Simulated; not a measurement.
**From the elastic tensor of AlP at 5.2 GPa (stress–strain coefficients) to moduli and sound speeds**

All numbers below come from DFT r2SCAN+D3(BJ), scalar-relativistic, plane waves, PAW. Cutoff 500 eV, 10×10×10 k-points (Γ-centred), fixed occupations. No spin polarisation.

The structure is cubic, space group F-43m (No. 216). The conventional cell has a = 5.365 Å, b = 5.365 Å, c = 5.365 Å, α = 90.00°, β = 90.00°, γ = 90.00°. Al (site symmetry -43m) is surrounded by 4 P at 2.32 Å. P (site symmetry -43m) has 4 Al at 2.32 Å as nearest neighbours.

The cell is the ideal cubic zincblende prototype.

Relaxed-ion constants (GPa, on the Cartesian axes of the calculation):
```
157.8  91.1  91.1   0.0   0.0   0.0
 91.1 157.8  91.1   0.0   0.0   0.0
 91.1  91.1 157.8   0.0   0.0   0.0
  0.0   0.0   0.0  68.7   0.0   0.0
  0.0   0.0   0.0   0.0  68.7   0.0
  0.0   0.0   0.0   0.0   0.0  68.7
```

Density 2.493 g/cm³; 2 atoms in 38.60 Å³.

The values that follow are for a polycrystal of randomly turned grains, by Hill's mean where one number stands.

With S = C⁻¹: B_V = (C11+C22+C33+2(C12+C13+C23))/9, G_V = (C11+C22+C33−C12−C13−C23+3(C44+C55+C66))/15, 1/B_R = S11+S22+S33+2(S12+S13+S23), 15/G_R = 4(S11+S22+S33−S12−S13−S23)+3(S44+S55+S66); Hill is their mean. Then v_l = √((B+4G/3)/ρ), v_t = √(G/ρ), v_m = [(2/v_t³+1/v_l³)/3]^(−1/3) and Θ = (ħ/k_B)·v_m·(6π²n/V)^(1/3) for n atoms in the volume V; E = 9BG/(3B+G), ν = (3B−2G)/(2(3B+G)) and A^U = 5G_V/G_R + B_V/B_R − 6.

| Item | Value |
| --- | --- |
| Bulk modulus, Voigt / Reuss / Hill | 113.3 / 113.3 / 113.3 GPa |
| Shear modulus, Voigt / Reuss / Hill | 54.5 / 48.2 / 51.4 GPa |
| Young's modulus | 134 GPa |
| Poisson ratio | 0.303 |
| Pugh ratio B/G | 2.21 |
| Universal anisotropy index | 0.65 |
| Longitudinal and transverse sound speeds | 8539 and 4540 m/s |
| Debye temperature from the mean sound speed | 563 K |

Cost: 1 run of about 3.8 core-minutes, on Arm Neoverse N1 (shared hosts).

Compressed AlP resists a change of volume much better than a change of shape, and its shear response is clearly anisotropic. C44, at 68.7 GPa, is about twice the tetragonal shear stiffness (C11−C12)/2, so the crystal is stiffest along ⟨111⟩, the bond directions. In a tetrahedral sp³ network, tetragonal shear is opposed mainly by bond-angle forces, whereas the shear governed by C44 also stretches bonds, even after the sublattices relax against each other. Pressure probably widens the contrast, since compression raises the bulk modulus of such open networks far more than their resistance to bond bending.

The Pugh ratio of 2.21 would conventionally suggest ductility, but it shouldn't be read that way here: directional bonds hinder dislocation glide, which an elastic ratio doesn't capture. The constants meet the cubic conditions for stability against small homogeneous strains at this pressure. They don't exclude a first-order transition to a more highly coordinated phase, which can become favourable well before any elastic constant vanishes.
